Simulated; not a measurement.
RbH in the CsCl structure, relaxed with r2SCAN in a PAW code. It is cubic, Pm-3m (No. 221); conventional cell a = 3.568 Å, 22.72 Å³ an atom. Around Rb lie 8 H at 3.09 Å; around H lie 8 Rb at 3.09 Å.

The axes x, y and z are those of this cell:
```xyz
2
Lattice="3.5684 0.0000 0.0000 0.0000 3.5684 0.0000 0.0000 0.0000 3.5684" Properties=species:S:1:pos:R:3 pbc="T T T"
Rb    0.0000    0.0000    0.0000
H     1.7842    1.7842    1.7842
```

Unstrained: PBE gives an indirect gap of 2.370 eV, from R to X; the least direct gap is 3.235 eV at X. With r2SCAN the valence top lies at R and the conduction bottom at X, 2.942 eV higher; the smallest vertical gap, at X, is 3.813 eV. With HSE06 the valence top lies at R and the conduction bottom at X, 3.317 eV higher; the smallest vertical gap, at X, is 4.301 eV. Meshes: PBE 8×8×8, r2SCAN 8×8×8, HSE06 6×6×6. Strains are changes of length per length. After each strain the atoms were relaxed again with r2SCAN within the symmetry that the strain leaves, so tilts or polar shifts that break it weren't tested; points keep the names that they have in the unstrained zone. Values at 0 K without nuclear motion; spin polarisation is off, and the phase may be a hypothetical one.

Problem. Estimate what epitaxial -0.51 % in the xy plane, free normal strain 0.00 % does to the gap.

Solution. PBE: the gap goes from 2.370 to 2.370 eV (0.000 eV). r2SCAN: the gap goes from 2.942 to 2.945 eV (+0.003 eV). The r2SCAN energy rises by 0.2 meV an atom.

Problem. Estimate what uniaxial -5.73 % along z, other directions held does to the gap.

Solution. PBE: the gap goes from 2.370 to 2.366 eV (-0.004 eV). r2SCAN: the gap goes from 2.942 to 2.953 eV (+0.011 eV). HSE06: the gap goes from 3.317 to 3.333 eV (+0.016 eV). The r2SCAN energy rises by 13.0 meV an atom.

The meshes of the hybrids are coarse, so their gaps aren't converged to the digits shown.

Timing: 11 timed runs behind this (inputs of 2 atoms) took 1.4 s to 2.5 min of wall time each (median 7.1 s), on 2 to 4 threads (processor not recorded). For example: PBE band structure, 1.4 s on 2 threads; PBE relaxation, 5.8 s on 2 threads; r2SCAN relaxation, 6.1 s on 2 threads; PBE single point (2 runs), 6.4 to 7.3 s each on 4 threads; r2SCAN single point (3 runs), 3.1 to 15 s each on 2 to 4 threads; HSE06 single point (2 runs), 33 s to 2.5 min each on 2 to 4 threads. The times give a sense of scale, and aren't a controlled comparison. The program was a development build.
